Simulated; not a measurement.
# Strain and the gap of InAs (wurtzite)

InAs built on the wurtzite prototype, relaxed with r2SCAN. The symmetry is P6_3mc (No. 186, hexagonal); conventional cell a = 4.312 Å, c = 7.079 Å, 28.50 Å³ an atom. Around In lie 4 As at 2.64–2.65 Å; around As lie 4 In at 2.64–2.65 Å.

The axes x, y and z are those of this cell:
```
In As
1.0
     4.31206    0.00000    0.00000
    -2.15603    3.73435    0.00000
     0.00000    0.00000    7.07917
In As
2 2
Cartesian
  0.0000 2.4896 0.0017
  2.1560 1.2448 3.5412
  0.0000 2.4896 2.6530
  2.1560 1.2448 6.1926
```

Unstrained: The HSE06 gap is direct at Γ: 0.398 eV. Meshes: HSE06 6×6×4. Strains are changes of length per length. After each strain the atoms were relaxed again with r2SCAN within the symmetry that the strain leaves, so tilts or polar shifts that break it weren't tested; points keep the names that they have in the unstrained zone. These are computed values for a spin-unpolarised cell that may be hypothetical; none is a measurement.

Changes of the least gap in eV (an overlap counts as a negative gap):
```csv
strain,volume change (%),space group,HSE06
uniaxial -4.0 % along z,-4.0,P6_3mc,+0.219
uniaxial -3.0 % along z,-3.0,P6_3mc,+0.195
uniaxial -2.0 % along z,-2.0,P6_3mc,+0.169
uniaxial -1.0 % along z,-1.0,P6_3mc,+0.088
uniaxial +1.0 % along z,+1.0,P6_3mc,-0.088
uniaxial +2.0 % along z,+2.0,P6_3mc,-0.175
uniaxial +3.0 % along z,+3.0,P6_3mc,-0.260
uniaxial +4.0 % along z,+4.0,P6_3mc,-0.344
```

Uniaxial -4.0 % along z, other directions held. HSE06: the gap goes from 0.398 to 0.617 eV (+0.219 eV); with HSE06 the top three valence levels at Γ, grouped 2+1 from the top over 117 meV, become 1+2 over 125 meV.

Uniaxial -3.0 % along z, other directions held. HSE06: the gap goes from 0.398 to 0.593 eV (+0.195 eV); with HSE06 the top three valence levels at Γ, grouped 2+1 from the top over 117 meV, become 1+2 over 65 meV.

Uniaxial -2.0 % along z, other directions held. HSE06: the gap goes from 0.398 to 0.567 eV (+0.169 eV); least and direct gap lie within 0.04 eV, so its kind isn't settled; with HSE06 the top three valence levels at Γ, grouped 2+1 from the top over 117 meV, become 1+2 over 5 meV.

Uniaxial -1.0 % along z, other directions held. HSE06: the gap goes from 0.398 to 0.486 eV (+0.088 eV); with HSE06 the top three valence levels at Γ, grouped 2+1 from the top over 117 meV, become 2+1 over 56 meV.

Uniaxial +1.0 % along z, other directions held. HSE06: the gap goes from 0.398 to 0.310 eV (-0.088 eV); with HSE06 the top three valence levels at Γ, grouped 2+1 from the top over 117 meV, become 2+1 over 180 meV.

Uniaxial +2.0 % along z, other directions held. HSE06: the gap goes from 0.398 to 0.223 eV (-0.175 eV); with HSE06 the top three valence levels at Γ, grouped 2+1 from the top over 117 meV, become 2+1 over 246 meV.

Uniaxial +3.0 % along z, other directions held. HSE06: the gap goes from 0.398 to 0.138 eV (-0.260 eV); so small a gap is at the limit of these settings; with HSE06 the top three valence levels at Γ, grouped 2+1 from the top over 117 meV, become 2+1 over 312 meV.

Uniaxial +4.0 % along z, other directions held. HSE06: the gap goes from 0.398 to 0.054 eV (-0.344 eV); so small a gap is at the limit of these settings; with HSE06 the top three valence levels at Γ, grouped 2+1 from the top over 117 meV, become 2+1 over 381 meV.

No spin-orbit coupling is included; it can move band edges with weight on the heavy atoms by tenths of an eV.

Gaps or overlaps of about a tenth of an eV are at the limit of these meshes: between the points read a gap can be smaller or closed.

The meshes of the hybrids are coarse, so their gaps aren't converged to the digits shown.

The splittings at Γ are without spin-orbit coupling, which regroups them where it is of like size or larger.

Timing: 9 timed runs behind this (HSE06 single point; inputs of 4 atoms) needed 61 to 73 s of wall time each (median 68 s), on one NVIDIA H100 GPU, with 2 threads of AMD EPYC 7R13 (Zen 3). The hosts were shared, and the program was a development build.
